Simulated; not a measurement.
Method: DFT PBE, scalar-relativistic, plane waves, PAW. All cells share a 420 eV cutoff and Γ-centred k meshes spaced at most about 0.3 Å⁻¹ (about 0.25 or finer for metals, 2π included). No spin polarisation.

These are static total energies at zero pressure.

**Question.** Which of these relaxed structures of CuMo7 is the lowest in energy?
A.

Space group Cmmm (No. 65). a = 3.168 Å, b = 4.396 Å, c = 17.696 Å, α = 90.00°, β = 90.00°, γ = 90.00°
```tsv
atom	site	symmetry	x	y	z
Cu	2a	mmm	0.0000	0.0000	0.0000
Mo	4l	mm2	0.5000	0.0000	0.3724
Mo	2d	mmm	0.0000	0.0000	0.5000
Mo	4l	mm2	0.5000	0.0000	0.8797
Mo	4k	mm2	0.0000	0.0000	0.7547
```

B.

Space group Im-3m (No. 229). a = 6.269 Å, b = 6.269 Å, c = 6.269 Å, α = 90.00°, β = 90.00°, γ = 90.00°
| atom | site | symmetry | x | y | z |
| --- | --- | --- | --- | --- | --- |
| Cu | 2a | m-3m | 0.0000 | 0.0000 | 0.0000 |
| Mo | 6b | 4/mm.m | 0.5000 | 0.0000 | 0.0000 |
| Mo | 8c | .-3m | 0.2500 | 0.2500 | 0.2500 |

C.

Space group P4/mmm (No. 123). a = 3.187 Å, b = 3.187 Å, c = 12.089 Å, α = 90.00°, β = 90.00°, γ = 90.00°
```json
{"atom": "Cu", "site": "1a", "symmetry": "4/mmm", "x": "0.0000", "y": "0.0000", "z": "0.0000"}
{"atom": "Mo", "site": "2h", "symmetry": "4mm", "x": "0.5000", "y": "0.5000", "z": "0.8831"}
{"atom": "Mo", "site": "2g", "symmetry": "4mm", "x": "0.0000", "y": "0.0000", "z": "0.2396"}
{"atom": "Mo", "site": "2h", "symmetry": "4mm", "x": "0.5000", "y": "0.5000", "z": "0.3702"}
{"atom": "Mo", "site": "1b", "symmetry": "4/mmm", "x": "0.0000", "y": "0.0000", "z": "0.5000"}
```

**Answer.** A. The next of these, C, lies 52 meV/atom higher. Counting all near atoms (those within 1.25 times the shortest distance at each site; a plus sign parts nearer from farther groups; a slash parts the counts of unlike sites): A has Cu 8+6, Mo 8+6; C has Cu 10+4, Mo 14/8+6; B has Cu 8+6, Mo 8+6. All come from invented guesses. Even the lowest of the cells shown lies +0.07 eV/atom against the elements.

The k mesh leaves some 4 meV/atom of noise in the energy of each metallic cell. Cells relaxed within their symmetry can be saddle points. Some structure types and database cells were kept out of the candidates from the start, so a known form may be missing.
